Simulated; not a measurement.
A crystal relaxed with r2SCAN in a plane-wave code has space group I-42m (No. 121) and a = 5.428 Å, c = 10.854 Å.

```tsv
atom	site	x	y	z
Xx	2a	0.0000	0.0000	0.0000
B	8i	0.2583	0.2583	0.3780
Bi	4d	0.5000	0.0000	0.2500
Bi	2b	0.5000	0.5000	0.0000
```

r2SCAN gives an indirect gap of 0.68 eV, from Γ to X; the least direct gap is 0.96 eV at Γ. HSE06 gives an indirect gap of 1.10 eV, from Γ to X; the least direct gap is 1.31 eV at Γ. Meshes: r2SCAN 6×6×6, HSE06 4×4×4. r2SCAN's ε∞ is 14.7 along x and y, 14.6 along z.

Question: Which element is Xx?
A. Sb
B. Nb
C. V
D. Ta

Answer: A. Xx is Sb: Bi₃B₄Sb, ordered on the zincblende lattice (I-42m) with 8 atoms a cell. Sb is surrounded by 4 B at 2.28 Å; B is surrounded by 1 Sb at 2.28 Å and 3 Bi at 2.37–2.38 Å; Bi is surrounded by 4 B at 2.37 Å; Bi is surrounded by 4 B at 2.38 Å.

No spin polarisation and no zero-point or thermal motion; the cell was built from a prototype and may be hypothetical.

Spin-orbit coupling is left out; in compounds of Pb, Bi, Tl or Hg it can lower a gap by up to about 1 eV, split its edges or invert the bands.

The meshes of the hybrids are coarse, so their gaps aren't converged to the digits shown.

For a response run the program warns that the ground state's bands aren't all converged, so ε∞ carries an extra error.

Run times: 7 timed runs behind this (inputs of 8 atoms) needed 17 s to 4.3 min of wall time each (median 49 s), on 2 threads of AMD EPYC 7R13 (Zen 3), plus one NVIDIA H100 GPU for 3 of the runs. The hosts were shared with other jobs. The program was a development build.
